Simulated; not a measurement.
Calculated with an electronic-structure code: RbVF$_{3}$, relaxation

Run with:

```bash
dft run input.yaml --threads 2 --pin off --max-ram 4096MiB --backend cpu --events-out ev --progress --plain --runs-dir out
```

input.yaml:

```yaml
crystal:
  lattice:
    - [4.212657, -0.022444, 0.012659]
    - [-0.022444, 4.082986, -0.056954]
    - [0.012659, -0.056954, 4.146227]
  atoms:
    - { symbol: Rb, position: [0.946926, 0.990729, 0.005575] }
    - { symbol: F, position: [0.527586, 0.467929, 0.954848] }
    - { symbol: F, position: [0.956153, 0.482848, 0.542161] }
    - { symbol: F, position: [0.513589, 0.991479, 0.484931] }
    - { symbol: V, position: [0.501669, 0.459976, 0.509366] }
kpoints:
  mp_grid: { grid: [4, 5, 4], shift: [0.0, 0.0, 0.0] }
magnetization:
  spin_polarized: true
scf:
  occupations: { method: fermi_dirac }
  lower_state_search: "off"
hamiltonian:
  pseudopotentials: { kind: paw }
  xc: r2scan
  hubbard:
    projectors: all-electron-ortho-atomic
    sites: [{ species: V, l: d, u_eff: 1.71 }]
basis:
  ecutwfc: 500
  fft_grid_basis: typed
relax:
  max_steps: 80
output:
  forces: true
  stress: true
  eigenvalues: true
  bader: false
  populations: true
  elf: true
  write_potential: true
  volumetric_format: npy
  dos:
    e_range: [-12, 8]
    de: 0.05
    projected: { site_lists: { F: [F], Rb: [Rb], V: [V] } }
checkpoint:
  read: saved_state
```

Origin of the cell: a strained cell with displaced atoms, so it need not be a known compound.

The smearing width isn't typed, so it takes its default of 0.1 eV.

The saved state is a converged single point of the same cell, with its larger moments on V5 up.

Steps:

| step | ΔF (meV/atom) | max force component (eV/Å) | SCF iterations | step was |
| --- | --- | --- | --- | --- |
| 1 | 0.0 | 3.438 | 8 | accepted |
| 2 | -115.2 | 1.942 | 7 | accepted |
| 3 | -170.5 | 0.015 | 7 | accepted |
| 4 | -170.5 | 0.015 | 5 | accepted |
| 5 | -170.5 | 0.000 | 5 | accepted |

Step 1, with forces in eV/Å:

```xyz
5
Lattice="4.213 -0.022 0.013 -0.022 4.083 -0.057 0.013 -0.057 4.146" Properties=species:S:1:pos:R:3:forces:R:3 pbc="T T T" step=1
Rb    3.967    4.024   -0.021    0.775   -0.228    0.000
F     2.224    1.844    3.939   -0.639    0.115    3.438
F     4.024    1.919    2.233    2.317   -0.031   -0.550
F     2.147    4.009    1.961   -0.400   -1.923    0.079
V     2.109    1.838    2.092   -2.054    2.068   -2.967
```

Step 2, with forces in eV/Å:

```xyz
5
Lattice="4.213 -0.022 0.013 -0.022 4.083 -0.057 0.013 -0.057 4.146" Properties=species:S:1:pos:R:3:forces:R:3 pbc="T T T" step=2
Rb    4.158    3.976   -0.021    0.013   -0.022    0.000
F     2.121    1.868    4.018   -0.192    0.013    1.942
F     4.053    1.917    2.142    1.342   -0.056   -0.224
F     2.072    3.997    1.971   -0.118   -1.143    0.078
V     2.069    1.876    2.093   -1.044    1.207   -1.797
```

Step 4, with forces in eV/Å:

```xyz
5
Lattice="4.213 -0.022 0.013 -0.022 4.083 -0.057 0.013 -0.057 4.146" Properties=species:S:1:pos:R:3:forces:R:3 pbc="T T T" step=4
Rb    4.145    3.972   -0.045    0.000    0.005   -0.001
F     2.064    1.883    4.121   -0.004    0.008    0.015
F     4.161    1.905    2.058    0.015   -0.003   -0.006
F     2.045    3.958    2.019   -0.002   -0.006    0.003
V     2.056    1.916    2.050   -0.009   -0.005   -0.012
```

Step 5, with forces in eV/Å:

```xyz
5
Lattice="4.213 -0.022 0.013 -0.022 4.083 -0.057 0.013 -0.057 4.146" Properties=species:S:1:pos:R:3:forces:R:3 pbc="T T T" step=5
Rb    4.145    3.973   -0.046    0.000    0.000    0.000
F     2.063    1.886    4.123    0.000    0.000    0.000
F     4.163    1.904    2.056    0.000    0.000    0.000
F     2.045    3.956    2.021    0.000    0.000    0.000
V     2.056    1.915    2.049    0.000    0.000    0.000
```

```yaml
Free_energy_lowered_by: 170.5 meV/atom
Final_pressure: 2.99 GPa
Relaxation_steps_listed: 5
Site_moments_at_the_end_small_spheres_which_read_low: V5 +2.2 μB
Total_moment: 3.00 μB
```

Caveats: the SCF threshold is looser than advised for a stress; the magnetic state was chosen at the start cell and may not be the lowest after relaxing.

It ran for 2.6 min on 2 threads of Arm Neoverse V1 (shared host), peak memory 0.69 GiB, from a saved density.
